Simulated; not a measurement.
Geometry optimisation: input, command and trajectory.

```yaml
crystal:
  lattice:
    - [4.850533105, -2.6279454816, -4.337726541]
    - [4.402530128, -2.7461007121, 3.9816771437]
    - [-1.033979574, -7.1808452002, 0.1659305559]
  atoms:
    - { symbol: Li, position: [0.6610737438, 0.8387898249, 0.6407938059] }
    - { symbol: Li, position: [0.7636158562, 0.0238798843, 0.1215753291] }
    - { symbol: Li, position: [0.8822615776, 0.4745536954, 0.4247030484] }
    - { symbol: Li, position: [0.9452070214, 0.6877799772, 0.9789890319] }
    - { symbol: Li, position: [0.8121525359, 0.4409059626, 0.7986852775] }
    - { symbol: Si, position: [0.2242983213, 0.4818512274, 0.5056186862] }
    - { symbol: Si, position: [0.9931909336, 0.2733774389, 0.0898685224] }
    - { symbol: Si, position: [0.8467904367, 0.0546949993, 0.7510866045] }
    - { symbol: Si, position: [0.1384031158, 0.8600876139, 0.5794101058] }
    - { symbol: Si, position: [0.3846745067, 0.2150342179, 0.0246622694] }
    - { symbol: Ti, position: [0.494669215, 0.7338170486, 0.4079237882] }
    - { symbol: Ti, position: [0.532204691, 0.296060788, 0.6430187657] }
    - { symbol: Ti, position: [0.1946336941, 0.8615964203, 0.2118301769] }
    - { symbol: Ti, position: [0.5683543763, 0.4537615373, 0.2018047875] }
    - { symbol: Ti, position: [0.1966503445, 0.0844111579, 0.8026357682] }
    - { symbol: Cu, position: [0.8573940278, 0.1013256262, 0.4094301793] }
    - { symbol: Cu, position: [0.1861810944, 0.4714056397, 0.1884274503] }
    - { symbol: Cu, position: [0.5608361847, 0.8677561043, 0.9779288134] }
    - { symbol: Cu, position: [0.3779126733, 0.6366630246, 0.8482160637] }
    - { symbol: Cu, position: [0.3773740764, 0.1265507599, 0.4040400069] }
  symmetry: { detect: false }
basis:
  ecutwfc: 420
kpoints:
  mp_grid: { grid: [3, 4, 3] }
hamiltonian:
  xc: pbe
scf:
  occupations: { method: gaussian, width: 0.1 }
  lower_state_search: "off"
output:
  forces: true
  stress: true
  eigenvalues: true
relax:
  adjacent_minimum: "off"
  f_tol: 0.04
  max_steps: 25
  cell: { stress_tol: 0.3 }
```

```bash
dft run input.yaml --threads 4 --pin off --max-ram 9216MiB --backend cpu --events-out ev --progress --plain --runs-dir out
```

Method: DFT PBE, scalar-relativistic, plane waves, PAW.

Of 4 frames 3 are shown, positions in Å and forces in eV/Å; the SCF threshold varies from step to step. Steps run on the plane waves of an earlier cell, with a Pulay correction in the pressure. The basis is chosen afresh for the last frame, the zero of the energies, and at times for earlier ones too; energy and pressure can step there, also at an unchanged geometry. Where two frames share a geometry here, they differ by under 2 meV/atom and 0.3 GPa.

```xyz
20
Lattice="4.8505 -2.6279 -4.3377 4.4025 -2.7461 3.9817 -1.0340 -7.1808 0.1659" Properties=species:S:1:pos:R:3:forces:R:3 pbc="T T T" step=1 free_energy_over_end_meV_per_atom=0.61 pressure_GPa=0.14
Li    6.2368   -8.6421    0.5786    0.0198   -0.0253   -0.0020
Li    3.6834   -2.9453   -3.1971   -0.0159   -0.0085    0.0135
Li    5.9295   -6.6714   -1.8670   -0.0057    0.0089    0.0124
Li    6.6005  -11.4026   -1.1991   -0.0026   -0.0019   -0.0068
Li    5.0546   -9.0803   -1.6348   -0.0185    0.0004   -0.0005
Si    2.6865   -5.5434    1.0295   -0.0299    0.0630    0.0310
Si    5.9281   -4.0061   -3.2048    0.0459   -0.0477    0.0350
Si    3.5716   -7.7690   -3.3307    0.0447   -0.0069    0.0118
Si    3.8588   -6.8863    2.9204   -0.0426   -0.0191    0.0300
Si    2.7871   -1.7785   -0.8083    0.0228   -0.0823    0.0340
Ti    5.2083   -6.2443    0.8438   -0.0352   -0.1015    0.0693
Ti    3.2200   -6.8290   -1.0230    0.0494   -0.0380   -0.0848
Ti    4.5183   -4.3986    2.6215   -0.0188    0.0325   -0.0578
Ti    4.5459   -4.1888   -0.6251    0.0415    0.0462   -0.0908
Ti    0.4956   -6.5122   -0.3837    0.0444    0.0677    0.0184
Cu    4.1816   -5.4715   -3.2478   -0.0536    0.0404   -0.0190
Cu    2.7836   -3.1369    1.1006   -0.0520   -0.0009   -0.0313
Cu    5.5295  -10.8791    1.1846   -0.0214    0.0176    0.0512
Cu    3.7590   -8.8324    1.0365    0.0219    0.0546   -0.0069
Cu    1.9698   -4.2406   -1.0660    0.0056    0.0008   -0.0068
20
Lattice="4.8458 -2.6282 -4.3306 4.4133 -2.7519 3.9954 -1.0284 -7.1791 0.1693" Properties=species:S:1:pos:R:3:forces:R:3 pbc="T T T" step=2 free_energy_over_end_meV_per_atom=0.21 pressure_GPa=0.01
Li    6.2487   -8.6547    0.5936    0.0148   -0.0253   -0.0177
Li    3.6771   -2.9479   -3.1838   -0.0074   -0.0019   -0.0013
Li    5.9255   -6.6658   -1.8524    0.0185   -0.0092   -0.0043
Li    6.6068  -11.4060   -1.1789    0.0082    0.0033    0.0020
Li    5.0461   -9.0813   -1.6191    0.0065    0.0071   -0.0025
Si    2.6929   -5.5421    1.0394   -0.0111    0.0354   -0.0023
Si    5.9290   -4.0104   -3.1938    0.0338   -0.0140    0.0113
Si    3.5752   -7.7702   -3.3209    0.0337   -0.0196   -0.0211
Si    3.8658   -6.8895    2.9378   -0.0258   -0.0018    0.0426
Si    2.7926   -1.7854   -0.8021    0.0029   -0.0433    0.0264
Ti    5.2104   -6.2599    0.8645   -0.0331   -0.0352    0.0095
Ti    3.2337   -6.8327   -1.0178   -0.0250    0.0078    0.0081
Ti    4.5240   -4.3972    2.6302    0.0086    0.0125   -0.0199
Ti    4.5600   -4.1899   -0.6240    0.0025   -0.0049   -0.0208
Ti    0.5123   -6.5024   -0.3749    0.0099    0.0083    0.0102
Cu    4.1748   -5.4672   -3.2413   -0.0326    0.0312   -0.0192
Cu    2.7877   -3.1389    1.1058   -0.0293   -0.0110   -0.0290
Cu    5.5409  -10.8829    1.2128   -0.0297    0.0051    0.0338
Cu    3.7709   -8.8279    1.0496    0.0183    0.0372    0.0020
Cu    1.9735   -4.2428   -1.0613    0.0361    0.0183   -0.0077
20
Lattice="4.8453 -2.6229 -4.3213 4.4251 -2.7571 4.0070 -1.0248 -7.1716 0.1771" Properties=species:S:1:pos:R:3:forces:R:3 pbc="T T T" step=4 free_energy_over_end_meV_per_atom=0.00 pressure_GPa=-0.02
Li    6.2647   -8.6662    0.6007    0.0089   -0.0120   -0.0147
Li    3.6738   -2.9449   -3.1729   -0.0065   -0.0014   -0.0018
Li    5.9316   -6.6556   -1.8390   -0.0060   -0.0019   -0.0013
Li    6.6213  -11.3954   -1.1526    0.0016    0.0020   -0.0015
Li    5.0559   -9.0669   -1.6049   -0.0040    0.0026   -0.0003
Si    2.6971   -5.5333    1.0532    0.0056   -0.0031   -0.0082
Si    5.9365   -4.0077   -3.1783    0.0095   -0.0007   -0.0097
Si    3.5821   -7.7640   -3.3044    0.0223   -0.0165   -0.0192
Si    3.8730   -6.8862    2.9616    0.0052    0.0118    0.0295
Si    2.7981   -1.7917   -0.7926   -0.0131    0.0041    0.0115
Ti    5.2075   -6.2740    0.8838   -0.0187   -0.0072   -0.0138
Ti    3.2336   -6.8255   -1.0053   -0.0069    0.0147    0.0115
Ti    4.5341   -4.3934    2.6404    0.0068   -0.0143    0.0043
Ti    4.5719   -4.1940   -0.6181   -0.0012    0.0091    0.0168
Ti    0.5241   -6.4908   -0.3604   -0.0209   -0.0157   -0.0024
Cu    4.1693   -5.4525   -3.2305   -0.0113    0.0122    0.0047
Cu    2.7947   -3.1379    1.1108    0.0033   -0.0115   -0.0038
Cu    5.5489  -10.8796    1.2476   -0.0177   -0.0044    0.0079
Cu    3.7852   -8.8117    1.0677    0.0076    0.0087    0.0026
Cu    1.9820   -4.2376   -1.0583    0.0357    0.0234   -0.0123
```

The run took 2 min on 4 threads of Intel(R) Xeon(R) Platinum 8259CL CPU @ 2.50GHz (Skylake/Cascade Lake), with other jobs on the host, peak memory 1.4 GiB.

The k mesh is coarse.